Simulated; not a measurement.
**A decomposition energy, worked out: Al5InAs6**

Theory: DFT PBE, scalar-relativistic, plane waves, PAW. Settings: cutoff 420 eV, Γ-centred meshes spaced at most about 0.3 Å⁻¹, and about 0.25 Å⁻¹ or finer for metals (2π included), Gaussian smearing. No spin polarisation.

Energies over the elements count from the elements' standard structures at the same level, with no fitted energy shifts.

All energies are static (0 K, no zero-point motion). For metals, differences of a few meV/atom aren't resolved. The reference form of As is held partly by dispersion forces, which this level lacks.

A trial structure of Al5InAs6 (reached from: Al and In ordered on wurtzite sites; relaxed: space group P3m1 (No. 156), a = 4.091 Å, c = 20.219 Å) has a formation energy of -0.425 eV/atom. At its composition the lowest mixture among the elements and 3 reference phases computed alike (others may be missing) consists of these:

| phase | source | ΔE_f (eV/atom) |
| --- | --- | --- |
| AlAs (F-43m) | COD | -0.487 |
| InAs (F-43m) | Materials Project | -0.244 |

Problem. Write the balanced decomposition and find its energy per atom, per formula unit and per mole of formula units.

Solution. Balancing Al, In and As gives Al5InAs6 → 5 AlAs + InAs. The left side holds 12 atoms, and the products take 10/12 (AlAs) and 2/12 (InAs) of them. The mixture therefore lies at 10/12 × (-0.487) + 2/12 × (-0.244) = -0.447 eV/atom. The reaction energy is -0.447 − (-0.425) = -0.022 eV/atom. Times 12 atoms that is -0.264 eV per Al5InAs6, and times 96.485 it is -25 kJ per mole of Al5InAs6. Decomposition is downhill, so the trial structure is unstable against this mixture. A margin this small is within the errors of the functional.
